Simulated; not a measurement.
All numbers below come from an electronic-structure code, DFT PBE, scalar-relativistic, plane waves, PAW. All cells share a 420 eV cutoff and Γ-centred k meshes spaced about 0.3 Å⁻¹ or finer (0.25 for metals, 2π included). No spin polarisation.

All energies are static (0 K, no zero-point motion).

Two forms of Si3Sb2Te were relaxed alike.

A. Space group C2/m (No. 12), monoclinic, a = 16.015 Å, b = 4.446 Å, c = 10.360 Å, β = 107.2°. Si on its first site has 1 Si at 2.35 Å and 3 Sb at 2.62–2.69 Å; Si on its second site has 1 Si at 2.35 Å, 1 Te at 2.61 Å and 2 Sb at 2.68 Å; around Si on its third site lie 1 Si at 2.38 Å, 2 Te at 2.63 Å and 1 Sb at 2.63 Å; around Sb on its first site lie 3 Si at 2.62–2.68 Å; Te is surrounded by 3 Si at 2.61–2.63 Å; 1 more site not described.

B. Space group P3m1 (No. 156), trigonal, a = 4.059 Å, c = 11.940 Å. Around Si on its first site lie 1 Si at 2.33 Å and 3 Sb at 2.63 Å; Si on its second site has 1 Si at 2.33 Å and 3 Sb at 2.63 Å; around Si on its third site lie 3 Te at 2.72 Å and 3 Sb at 3.09 Å; Sb on its first site is surrounded by 3 Si at 2.63 Å; Te has 3 Si at 2.72 Å; 1 more site not described.

Question: Which is lower in energy, and by how much?

Answer: B is lower, by 37 meV/atom. A has space group C2/m (No. 12), 29.4 Å³/atom and no gap on its mesh; B has space group P3m1 (No. 156), 28.4 Å³/atom and no gap. Counting all near atoms (for each partner element, those within 1.25 times its shortest distance or 1.15 times the sum of covalent radii, where it is the nearest in units of that sum or under 1.3; a plus sign parts groups by distance over the sum of covalent radii; a slash parts the counts of unlike sites), A has Si 4, Sb 3, Te 3 and B has Si 4/6, Sb 3/3+3, Te 3. A and B both hold Si–Si pairs. Even the lower one lies +0.14 eV/atom against the reference forms of the elements (uncorrected), so neither is stable at this level. Both come from trial cells of a structure search.

No dispersion correction is applied, so the spacing and binding between layers, chains or molecules are poorly described (C2/m, P3m1), and this can change margins and order among such cells. These runs have no spin–orbit coupling, which can matter for Sb and Te. The zero gap of P3m1 may come from the functional, which often closes small gaps, or the cell may be a true semimetal. With atoms moved at random, B came back. A had no clear such test and can be a saddle point.

Wall times, where recorded: PBE cell relaxation (2 runs, 6 to 12 atoms), 4.2 to 15 min each on one thread; PBE phonon run, 13 min on 3 threads. They ran on Intel Xeon Platinum 8375C (Ice Lake). Launch command of the longest: `dft run input.yaml --threads 1 --pin off --max-ram 2560MiB --backend cpu --events-out ev --progress --plain --runs-dir out`. The times give a sense of scale, and aren't a controlled comparison. The hosts were shared with other jobs. The program was a development build.
